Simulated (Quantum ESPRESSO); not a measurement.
A calculation with Quantum ESPRESSO 7.5 of MgSe (ASE script, Cartesian positions):

The input run.py:

```python
import numpy as np
from ase.calculators.espresso import Espresso, EspressoProfile
from ase.io import read

atoms = read('MgSe.xyz')

input_data = {
    'control': {'calculation': 'scf', 'prefix': 'pwscf', 'outdir': './tmp', 'tprnfor': True, 'tstress': True, 'disk_io': 'nowf'},
    'system': {'ecutwfc': 55.0, 'ecutrho': 440.0, 'nbnd': 9, 'occupations': 'smearing', 'smearing': 'fd', 'degauss': 0.00367493},
    'electrons': {'conv_thr': 4e-10, 'electron_maxstep': 120, 'mixing_beta': 0.5},
}
pseudopotentials = {'Se': 'Se_pbe_v1.uspp.F.UPF', 'Mg': 'Mg.pbe-n-kjpaw_psl.0.3.0.UPF'}
profile = EspressoProfile(command='pw.x', pseudo_dir='pseudo')
dft = Espresso(profile=profile, input_data=input_data, pseudopotentials=pseudopotentials, kpts=(8, 8, 8), koffset=(0, 0, 0))
atoms.calc = dft

print(f'energy {atoms.get_potential_energy():.8f} eV')
print('forces (eV/A)')
print(np.round(atoms.get_forces(), 6))
print('stress (eV/A^3, Voigt)')
print(np.round(atoms.get_stress(), 8))
print(f'Fermi level {dft.get_fermi_level():.4f} eV')
```

File MgSe.xyz:

```xyz
2
Lattice="3.4479800000 0.0000000000 0.0000000000 0.0000000000 3.4479800000 0.0000000000 0.0000000000 0.0000000000 3.4479800000" Properties=species:S:1:pos:R:3 pbc="T T T"
Mg     0.0000000000      0.0000000000      0.0000000000
Se     1.7239900000      1.7239900000      1.7239900000
```

Potentials or basis: SSSP 1.3 efficiency PBE.

The run is started by

```sh
$ OMP_NUM_THREADS=1 python run.py
```

The cell was built by a generator and needn't be a form met in nature.

Problem. Write the same calculation in another form: native input, structure typed inline.

Solution. As run:

Contents of pw.in:

```
&CONTROL
  calculation = 'scf'
  prefix = 'pwscf'
  outdir = './tmp'
  pseudo_dir = './pseudo'
  tprnfor = .true.
  tstress = .true.
  disk_io = 'low'
/
&SYSTEM
  ibrav = 0
  nat = 2
  ntyp = 2
  ecutwfc = 55
  ecutrho = 440
  nbnd = 9
  occupations = 'smearing'
  smearing = 'fd'
  degauss = 0.00367493
/
&ELECTRONS
  conv_thr = 4d-10
  electron_maxstep = 120
  mixing_beta = 0.5
/
ATOMIC_SPECIES
Mg    24.3050 Mg.pbe-n-kjpaw_psl.0.3.0.UPF
Se    78.9710 Se_pbe_v1.uspp.F.UPF
CELL_PARAMETERS angstrom
   3.4479800000    0.0000000000    0.0000000000
   0.0000000000    3.4479800000    0.0000000000
   0.0000000000    0.0000000000    3.4479800000
ATOMIC_POSITIONS crystal
Mg     0.0000000000    0.0000000000    0.0000000000
Se     0.5000000000    0.5000000000    0.5000000000
K_POINTS automatic
8 8 8 0 0 0
```

The input pp_density.in:

```
&INPUTPP
  prefix = 'pwscf'
  outdir = './tmp'
  filplot = 'density.dat'
  plot_num = 0
/
&PLOT
  nfile = 1
  filepp(1) = 'density.dat'
  iflag = 3
  output_format = 6
  fileout = 'density.cube'
/
```

The input pp_potential.in:

```
&INPUTPP
  prefix = 'pwscf'
  outdir = './tmp'
  filplot = 'potential.dat'
  plot_num = 11
/
&PLOT
  nfile = 1
  filepp(1) = 'potential.dat'
  iflag = 3
  output_format = 6
  fileout = 'potential.cube'
/
```

Potentials or basis: SSSP 1.3 efficiency PBE.

Launch:

```sh
$ OMP_NUM_THREADS=1 pw.x -in pw.in > pw.out
$ OMP_NUM_THREADS=1 pp.x -in pp_density.in > pp_density.out
$ OMP_NUM_THREADS=1 pp.x -in pp_potential.in > pp_potential.out
```

Both were run:

|  | ASE script, Cartesian positions | native input, structure typed inline |
| --- | --- | --- |
| Pressure | -0.2 GPa | -0.2 GPa |
| Band gap on the k mesh | none (metal or under the smearing width) | none (metal or under the smearing width) |

Keys that steer only the numerical path or the files written may differ.

Of two timed runs behind this (PBE single point; inputs of 2 atoms), the shorter took 12 s of wall time and the longer 13 s, on one thread of Arm Neoverse V1. The hosts were shared with other jobs, which can slow a run.
